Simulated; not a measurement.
Relaxed sheet of SiTeS (a trial structure of the 1T type):

```
Si S Te
1.0
     3.48848    0.00000    0.00000
    -1.74424    3.02111    0.00000
     0.00000    0.00000   32.00000
Si S Te
1 1 1
Direct
  0.00000 0.00000 0.50551
  0.33333 0.66667 0.54438
  0.66667 0.33333 0.45011
```

Computed with DFT PBE+D3(BJ), scalar-relativistic, plane waves, PAW. Cutoff 420 eV; k points 15×15×1 on the computed 3-atom cell (Γ-centred); Gaussian smearing, width 0.10 eV; no spin polarisation. The sheet is isolated along c (Coulomb cut-off).

Atoms relax at each strain; stress is positive in compression. Unstrained: gap none (metal or semimetal), thickness 3.017 Å.

Under biaxial strain:

```tsv
strain (%)	ΔE (meV/cell)	σxx (N/m)	σyy (N/m)	gap	thickness (Å)
-4	129.3	4.94	4.94	none (metal or semimetal)	3.131
-2	31.7	2.49	2.49	none (metal or semimetal)	3.057
+2	?	?	?	?	?
+4	106.8	-3.68	-3.68	none (metal or semimetal)	2.942
+7	295.8	-5.15	-5.15	none (metal or semimetal)	2.866
```

Problem. Fill in the missing row.

Solution. ΔE (meV/cell): 28.6, σxx (N/m): -2.04, σyy (N/m): -2.04, gap: none (metal or semimetal), thickness (Å): 2.980.

Spin-orbit coupling is left out, which matters for the bands of heavy elements.

Wall-clock times with 3 atoms in the input, where recorded: PBE+D3(BJ) relaxation (5 runs), 60 s to 1.8 min each; PBE+D3(BJ) cell relaxation, 1.8 min. They ran on one thread (processor not recorded). Each time covers all that its run computed. The program was a development build.
